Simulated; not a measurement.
Level of theory: DFT PBE, scalar-relativistic, plane waves, PAW, and for the lanthanide a 4f-in-core norm-conserving potential. Cutoff 770 eV, Γ-centred meshes of about 0.25 Å⁻¹ or finer for metals and 0.3 Å⁻¹ for insulators (2π included), Gaussian smearing. No spin polarisation.

Relaxed structures of ErC3, with energies over the first row. Coordination counts C atoms around Er (those within 1.25 times the shortest such distance or 1.15 times the sum of covalent radii, 1.27 where that leaves under three; a plus sign parts nearer from farther groups).

```tsv
#	form	sites	V (Å³/atom)	coordination	ΔE (meV/atom)
1	R-3m	Er 3b; C 6c, 3a	12.2	Er 2+6+6	0
2	C2/m	Er 2c; C 4g, 2a	12.1	Er 6+4	46
```

A further structure, relaxed alike:

```yaml
crystal:
  lattice:
    - [1.81834, 1.04982, 5.21747]
    - [-1.81834, 1.04982, 5.21747]
    - [0.00000, -2.09963, 5.21747]
  atoms:
    - { symbol: Er, position: [0.00000, 0.00000, 0.00000] }
    - { symbol: C, position: [0.50000, 0.50000, 0.50000] }
    - { symbol: C, position: [0.58368, 0.58368, 0.58368] }
    - { symbol: C, position: [0.41633, 0.41633, 0.41633] }
```

**Question.** Where does it fall in the ranking, and at what energy?

**Answer.** It is the lowest, 182 meV/atom below row 1, with space group R-3m (No. 166) and 14.9 Å³/atom. Counting C atoms around Er, this cell has Er 6 and row 1 has Er 2+6+6. This cell and row 1 both hold C–C units of three or more atoms. Er has 6 C at 2.47 Å; C on a site of symmetry -3m is surrounded by 2 C at 1.31 Å; C on a site of symmetry 3m has 1 C at 1.31 Å and 3 Er at 2.47 Å.

Even the lowest cell shown lies +0.25 eV/atom against the elements' standard structures at this level. In R-3m at 14.9 Å³/atom, R-3m at 12.2 Å³/atom, C2/m an odd number of valence electrons (the lanthanide is held trivalent, its 4f shell in the core) allows no gap without spin; another valence of the lanthanide, a larger cell or a magnetic state could open one. The further cell has imaginary phonons (to 29i cm⁻¹ on its k mesh, which matters in a metal), so it may be a saddle point. A kick in its own cell came back all the same. Other cells relaxed within their symmetry can be saddle points. Some structure types and database cells were kept out of the candidates from the start, so a known form may be missing.

The lanthanide is trivalent by construction, without f bands, f moments or other valences. The reference runs of the other elements, and any phases without the lanthanide, used 420 eV, which shifts energies against them by under 10 meV/atom. The lanthanide's reference is the lowest of its hcp, dhcp and fcc cells.

Wall-clock times, where recorded: PBE cell relaxation (3 runs, 4 atoms), 43 s to 2.9 min each on one thread; PBE phonon run, 6.1 min on 3 threads. They ran on Intel Xeon 6975P-C (Granite Rapids). Launch command of the longest: `dft run input.yaml --threads 3 --pin off --max-ram 8448MiB --backend cpu --events-out ev --progress --plain --runs-dir out`. This isn't a like-for-like benchmark. The hosts were shared, and the program was a development build.
